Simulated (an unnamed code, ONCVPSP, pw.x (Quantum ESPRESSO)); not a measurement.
copper: does the ONCV potential hold in the solid?

| Property | Result |
| --- | --- |
| Element | copper |
| Generator | ONCVPSP 4.0.1.1 (patched build) |
| Type | optimised norm-conserving Vanderbilt (ONCV) |
| Functional | PBE |
| Relativity | scalar-relativistic |
| Frozen core | [Ar] |
| Valence charge | 11 |
| Reference configuration | 3d10 4s1 |
| Partial waves | 4s: rc 2.10 bohr, ncon 3, nbas 7, qcut 3.4 1/bohr, 1 projector; p scattering state at 0.33 Ha: rc 1.75 bohr, ncon 4, nbas 7, qcut 4.9 1/bohr, 2 projectors, debl 3.9 Ha; 3d: rc 1.60 bohr, ncon 4, nbas 9, qcut 9.2 1/bohr, 2 projectors, debl 1 Ha |
| Local potential | polynomial inside 1.40 bohr (lpopt 3, dvloc0 6 Ha) |
| Core correction | Teter function, fcfact 1.75, rcfact 1.7 |

Atomic tests: cutoffs needed: 36 Ha and 40 Ha (the cutoffs (Ha) at which the residual kinetic energy of the hardest occupied pseudo-wave falls to 1 and 0.1 mHa per electron); ghost test: no bound ghost flagged; GHOST(+) flagged for p at 593.2 eV; configuration tests: 1 of 4 tests not solved or not reliable.

Crystal test: sc Cu in pw.x 7.5, no spin, 14³ k-points, Fermi–Dirac smearing 0.01 Ry, cutoffs 95/380 Ry. The reference is all-electron LAPW (unnamed code) with the same functional, mesh and smearing; V0 and B0 come from Birch–Murnaghan fits to the pressures at five volumes. Errors are pseudo minus all-electron; Δ is the rms difference of the E(V) curves that follow from these fits, minima aligned, over ±6 % about the mean V0. Mesh and smearing are coarse, so the numbers serve the comparison and aren't converged zero-temperature values; the lattice is a test structure that the element need not adopt.

| V (Å³/atom) | P all-electron (GPa) | P pseudo (GPa) |
| --- | --- | --- |
| 13.289 | 5.56 | 7.73 |
| 13.638 | 2.40 | 3.77 |
| 13.988 | -0.32 | 0.44 |
| 14.338 | -2.66 | -2.20 |
| 14.687 | -4.67 | -4.13 |

All-electron: a0 = 2.407 Å (V0 = 13.94 Å³/atom), B0 = 102.4 GPa.

Pseudopotential: mean pressure error (GPa): +1.06; a0 (Å): 2.413; a0 error (%): +0.24; B0 error (%): +9.5; Δ (meV/atom): 3.1. Atomic configuration tests: 1 of 4 tests not solved or not reliable.

At the middle volume, how do free energy and pressure move when the wave cutoff is lowered (ecutrho kept at four times it)?

```json
{"cutoff (Ry)": "43", "shift of F (meV/atom)": "+43924.7", "shift of P (GPa)": "-1550.75"}
{"cutoff (Ry)": "57", "shift of F (meV/atom)": "+6857.0", "shift of P (GPa)": "-483.55"}
{"cutoff (Ry)": "76", "shift of F (meV/atom)": "+98.1", "shift of P (GPa)": "-17.54"}
```

Input at the middle volume:

```
&control
  calculation='scf', prefix='x', pseudo_dir='./', outdir='./tmp', tstress=.true., disk_io='none'
/
&system
  ibrav=0, nat=1, ntyp=1, ecutwfc=95, ecutrho=380, nbnd=13,
  occupations='smearing', smearing='fd', degauss=0.01
/
&electrons
  conv_thr=1e-09, mixing_beta=0.4, electron_maxstep=70
/
ATOMIC_SPECIES
Cu 1.0 Cu.UPF
CELL_PARAMETERS angstrom
  2.40945346 0.00000000 0.00000000
  0.00000000 2.40945346 0.00000000
  0.00000000 0.00000000 2.40945346
ATOMIC_POSITIONS crystal
Cu 0.0000 0.0000 0.0000
K_POINTS automatic
14 14 14 0 0 0
```

```bash
pw.x < Cu.scf.in > Cu.scf.out
```

Lines of the output:

```
Message from routine setup:
     using ibrav=0 with symmetry is DISCOURAGED, use correct ibrav instead
     lattice parameter (alat)  =       4.5532  a.u.
     unit-cell volume          =      94.3957 (a.u.)^3
     number of electrons       =        11.00
     number of Kohn-Sham states=           13
     kinetic-energy cutoff     =      95.0000  Ry
     charge density cutoff     =     380.0000  Ry
     scf convergence threshold =      1.0E-09
     Exchange-correlation= PBE
     number of k points=   120  Fermi-Dirac smearing, width (Ry)=  0.0100
     iteration #  1     ecut=    95.00 Ry     beta= 0.40
     total energy              =    -101.04554537 Ry
     estimated scf accuracy    <       0.25796482 Ry
     iteration #  2     ecut=    95.00 Ry     beta= 0.40
     total energy              =    -101.12171379 Ry
     estimated scf accuracy    <       0.05906176 Ry
     iteration #  3     ecut=    95.00 Ry     beta= 0.40
     total energy              =    -101.13005936 Ry
     estimated scf accuracy    <       0.00114857 Ry
     iteration #  4     ecut=    95.00 Ry     beta= 0.40
     total energy              =    -101.13034542 Ry
     estimated scf accuracy    <       0.00156621 Ry
     iteration #  5     ecut=    95.00 Ry     beta= 0.40
     total energy              =    -101.13057505 Ry
     estimated scf accuracy    <       0.00001270 Ry
     iteration #  6     ecut=    95.00 Ry     beta= 0.40
     total energy              =    -101.13057890 Ry
     estimated scf accuracy    <       0.00000049 Ry
     iteration #  7     ecut=    95.00 Ry     beta= 0.40
     total energy              =    -101.13057915 Ry
     estimated scf accuracy    <       0.00000100 Ry
     iteration #  8     ecut=    95.00 Ry     beta= 0.40
     total energy              =    -101.13057923 Ry
     estimated scf accuracy    <       0.00000006 Ry
     iteration #  9     ecut=    95.00 Ry     beta= 0.40
     total energy              =    -101.13057924 Ry
     estimated scf accuracy    <          9.1E-09 Ry
     iteration # 10     ecut=    95.00 Ry     beta= 0.40
     the Fermi energy is    10.4760 ev
!    total energy              =    -101.13057924 Ry
     estimated scf accuracy    <          1.3E-10 Ry
     smearing contrib. (-TS)   =      -0.00129025 Ry
     The total energy is F=E-TS. E is the sum of the following terms:
     one-electron contribution =     -25.14282051 Ry
     hartree contribution      =      26.74880624 Ry
     xc contribution           =     -27.33501646 Ry
     ewald contribution        =     -75.40025827 Ry
     convergence has been achieved in  10 iterations
          total   stress  (Ry/bohr**3)                   (kbar)     P=        4.43
     Message from routine punch:
     Nothing written, as per user request (disk_io='none')
```

The run at the middle volume (120 k-points, 10 iterations) took about 46 s on one core of a shared host (Neoverse-N1, 64 threads, 124 GiB, load 60).
